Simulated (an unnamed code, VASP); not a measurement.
# MgF2: VASP beside the unnamed code

```
Mg F
1.0
     3.11236    0.00000    0.00000
    -1.55618    2.69538    0.00000
     0.00000    0.00000    5.15123
Mg F
1 2
Direct
  0.00000 0.00000 0.00000
  0.33333 0.66667 0.18271
  0.66667 0.33333 0.81729
```

The cell comes from a database or a generator and needn't be the stable form of this composition.

Alike in both runs: task single point; functional PBE; k mesh 13 × 13 × 7; occupations fermi-dirac, width 0.05 eV; no spin polarisation.

|  | VASP | unnamed code |
| --- | --- | --- |
| version | VASP 6.6.1 | unnamed code |
| potentials or method | VASP PAW PBE potentials, release 64 (Mg, F), cutoff 520 eV | all-electron LAPW, scalar-relativistic |

VASP gave:

```
gap on the k mesh at the Fermi level (eV) : 6.86
pressure (GPa)                            : -0.6
rms of the force components (eV/Å)        : 0.016
```

Problem. What did the unnamed code give for the same quantities?

Solution. gap on the k mesh at the Fermi level (eV): 6.88; pressure (GPa): 0.1; rms of the force components (eV/Å): 0.004.

Atom by atom the forces differ by 0.020 eV/Å (rms over components). The unnamed code ran all-electron here, so the differences hold the error of VASP's frozen core and of both bases.

Caveats: an odd mesh through Γ misses points on the zone boundary, where band edges often lie.
